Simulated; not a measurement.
Band gaps on a Γ-centred 6×6×6 mesh, computed with r²SCAN (all-electron LAPW, point nucleus), no spin polarisation, no spin–orbit coupling.

Problem. Which crystal has a gap of 4.95 eV, direct?
A. ZnO (zinc blende, a = 4.620 Å)
B. GaP (zinc blende, a = 5.510 Å)
C. HfO2 (fluorite, a = 5.070 Å)
D. Si (diamond, a = 5.470 Å)
E. KBr (rock salt, a = 6.700 Å)
F. BaO (rock salt, a = 5.590 Å)

Solution. E. KBr 4.95 eV, direct; Si 0.94 eV, indirect; ZnO 1.08 eV, direct; BaO 2.45 eV, direct; HfO2 4.27 eV, direct; GaP 1.94 eV, indirect.

Model structures, not the usual forms at ambient conditions (metastable or hypothetical): ZnO (zinc blende type), HfO2 (fluorite type). A gap read on the mesh is an upper bound of this method's gap, since the mesh can miss a band edge. The k-mesh is modest, so these values aren't fully converged in k. Spin–orbit coupling is left out; with heavy elements it can shift the gap and split levels by tenths of an eV. Semilocal functionals give gaps that mostly lie well below measured ones.
